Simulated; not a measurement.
# Nb started on an In site and Nb started on an In site, 8.80 Å apart on the ideal sites in bixbyite In2O3, 80 atoms, charge 0 (first site at 0.534, 0.500, 0.250 in fractions of the cell)

All numbers come from an electronic-structure code (PAW, plane waves, no spin–orbit coupling) at the single k point (¼, ¼, ¼) without its symmetry partners. The atoms were relaxed with PBEsol in a fixed cell; other functionals are single points on those atoms unless said otherwise. The valence top and gap of the host come from its small cell on a dense mesh, with the band extrema sought between the mesh points, lined up by the mean potential, PBEsol gap 1.04 eV, r²SCAN gap 1.65 eV.

Cell: a = 10.161 Å, b = 10.161 Å, c = 10.161 Å, α = 90.00°, β = 90.00°, γ = 90.00°.

Nearest atoms after relaxation, from the placed atom (for vacancies from the middle of the vacant sites): O at 1.98 Å, O at 1.98 Å, O at 1.98 Å, O at 1.98 Å, O at 2.15 Å, O at 2.17 Å, In at 3.39 Å, In at 3.39 Å.

Chemical potentials μ are those of reference phases of the elements at zero temperature by the same functional (the usual solids, diamond for C, grey Sn, and the molecules H2, N2, O2, F2, Cl2, Br2 and S8).

```tsv
functional	E(defect) − E(host) − Σ nμ + q·E_VBM (eV)	monopole (eV)	alignment (eV)	formation energy at E_F = VBM (eV)	moment (μB)	wall time, shared host
PBEsol	-3.51	0.00	0.00	-3.51	1.9	20 s on NVIDIA GB200 (relaxation)
r²SCAN	-2.61	0.00	0.00	-2.61	2.0	20 s on NVIDIA GB200
```

r²SCAN one-electron levels near the gap (the ten most localised at most), from the host's valence top:

```tsv
level (eV)	spin	filling	atoms sharing it	element of the atom with most weight
-0.10	up	1.00	41.6	spread
-0.09	down	1.00	41.5	spread
-0.09	down	1.00	41.5	spread
-0.07	up	1.00	35.4	spread
-0.06	down	1.00	35.6	spread
-0.04	up	1.00	41.4	spread
-0.03	up	1.00	39.2	spread
-0.01	down	1.00	38.7	spread
0.01	up	1.00	41.2	spread
0.02	down	1.00	39.6	spread
```

All elements are taken at their own reference at once; growth conditions shift these energies, within the limits that competing phases set.

One k point and a cell of this size can leave errors of several tenths of an eV in such numbers.
